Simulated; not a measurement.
How long does this run take?

```yaml
crystal:
  lattice:
    - [3.496, 0.0, 0.0]
    - [0.0, 6.282, 0.0]
    - [0.0, 0.0, 14.07]
  atoms:
    - { symbol: Te, position: [0.5, 0.7032524024, 0.9037856057] }
    - { symbol: Te, position: [0.0, 0.2967475976, 0.4037856057] }
    - { symbol: Te, position: [0.0, 0.6463036888, 0.6565221686] }
    - { symbol: Te, position: [0.5, 0.3536963112, 0.1565221686] }
    - { symbol: Te, position: [0.5, 0.1506147525, 0.6108520557] }
    - { symbol: Te, position: [0.0, 0.8493852475, 0.1108520557] }
    - { symbol: Te, position: [0.0, 0.1968830421, 0.8582644204] }
    - { symbol: Te, position: [0.5, 0.8031169579, 0.3582644204] }
    - { symbol: W, position: [0.0, 0.4538745532, 0.0151559908] }
    - { symbol: W, position: [0.5, 0.5461254468, 0.5151559908] }
    - { symbol: W, position: [0.5, 0.0986605841, -0.0003802412] }
    - { symbol: W, position: [0.0, 0.9013394159, 0.4996197588] }
kpoints:
  mp_grid: { grid: [12, 7, 3] }
scf:
  occupations: { method: fermi_dirac, width: 0.05 }
hamiltonian:
  xc: lda
  pseudopotentials: { kind: paw }
output:
  forces: true
  stress: true
  populations: true
  efg: { contact_densities: true }
  write_density: true
  write_potential: true
  elf: true
  volumetric_format: npy
```

```sh
dft run input.yaml --threads 4 --pin off --max-ram 8192MiB --backend cpu --events-out ev --progress --plain --runs-dir out
```

It runs on 4 threads of Intel Xeon Platinum 8375C CPU @ 2.90GHz (Ice Lake) (x86_64; 16 cores open to the job, memory cap 8.0 GiB, no GPU), a shared host with a load of 0.3 a core.

(1) How much time and memory should be set aside?

Answers

(1) About 53 s of wall time (3.4 min of CPU time) and 1.8 GiB. The run holds 184 valence electrons in 111 bands, about 6041 plane waves a k-point and 56 irreducible k-points, and took 8 SCF iterations. Times on a shared host vary by tens of per cent.
